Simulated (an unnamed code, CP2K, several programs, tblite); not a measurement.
Energy against volume for LiTlS₂, ordered on the zincblende lattice (R3m) with 4 atoms a cell, at fixed shape and fractional coordinates, computed by several methods (PBE and r2SCAN, where shown, with plane waves in the unnamed code); the cell shown is that of r2SCAN. With free coordinates or axes held, a curve is too stiff, and on another method's shape its minimum isn't the method's own volume. It is trigonal, R3m (No. 160); conventional cell a = 4.062 Å, c = 20.060 Å, 23.88 Å³ an atom. Li has 4 S at 2.40–2.55 Å; Tl has 4 S at 2.41–2.63 Å; S has 3 Li at 2.40 Å and 1 Tl at 2.41 Å; S has 1 Li at 2.55 Å and 3 Tl at 2.63 Å. Note: simulated data, non-magnetic, for a generated structure that need not be the stable one. Energies count from each curve's lowest point; fits are third-order Birch-Murnaghan.

```cif
data_structure
_symmetry_space_group_name_H-M 'R3m:H'
_symmetry_Int_Tables_number 160
_cell_length_a 4.0615
_cell_length_b 4.0615
_cell_length_c 20.0596
_cell_angle_alpha 90.000
_cell_angle_beta 90.000
_cell_angle_gamma 120.000
_cell_volume 286.57
loop_
_atom_site_label
_atom_site_type_symbol
_atom_site_symmetry_multiplicity
_atom_site_Wyckoff_symbol
_atom_site_fract_x
_atom_site_fract_y
_atom_site_fract_z
_atom_site_occupancy
Li1 Li 3 a 0.00000 0.00000 0.00941 1
Tl1 Tl 3 a 0.33333 0.66667 0.15604 1
S1 S 3 a 0.33333 0.66667 0.03572 1
S2 S 3 a 0.66667 0.33333 0.21549 1
```

light PBE (260 eV and a coarse mesh), on the shape of the cell shown:
```
V (Å³/atom)  E (meV/atom)
     21.971         54.84
     22.926         24.01
     23.881          7.17
     24.836          0.00
     25.792         10.10
     26.747         19.07
```
The points scatter about the fit by more than 0.3 meV an atom, since at so low a cutoff the number of plane waves jumps with the volume, so no fit is quoted.

r2SCAN, on the shape of its own relaxed cell:
```
V (Å³/atom)  E (meV/atom)
     22.448         14.47
     23.165          3.39
     23.881          0.00
     24.597          3.08
     25.314         11.61
```
V₀ = 23.88 Å³ an atom and B₀ = 48 GPa.

Question: PBE/SZV (CP2K), on the shape of the cell shown, gives
```tsv
V (Å³/atom)	E (meV/atom)
21.015	136.04
22.448	50.21
23.881	9.21
25.314	0.00
26.747	14.43
```
What equilibrium volume and bulk modulus follow?

Answer: V₀ = 25.08 Å³ an atom and B₀ = 48 GPa.

GFN1-xTB (tblite), on the shape of the cell shown, as a cluster of 108 atoms at the zone centre:
```csv
V (Å³/atom),E (meV/atom)
21.015,89.74
22.448,25.51
23.881,0.00
25.314,2.16
26.747,24.54
```
V₀ = 24.44 Å³ an atom and B₀ = 46 GPa.

PBE, on the shape of its own relaxed cell:
```
V (Å³/atom)  E (meV/atom)
     23.105         13.07
     23.842          3.08
     24.580          0.00
     25.317          2.70
     26.055         10.25
```
V₀ = 24.58 Å³ an atom and B₀ = 42 GPa.

Wall time of the runs, where recorded: PBE single point in the unnamed code (11 runs, 4 atoms), 0.9 to 3.2 s each on 2 threads; r2SCAN single point in the unnamed code (5 runs, 4 atoms), 8 to 9.9 s each on 2 threads. They ran on Arm Neoverse V1. The hosts were shared, and the unnamed code was a development build.
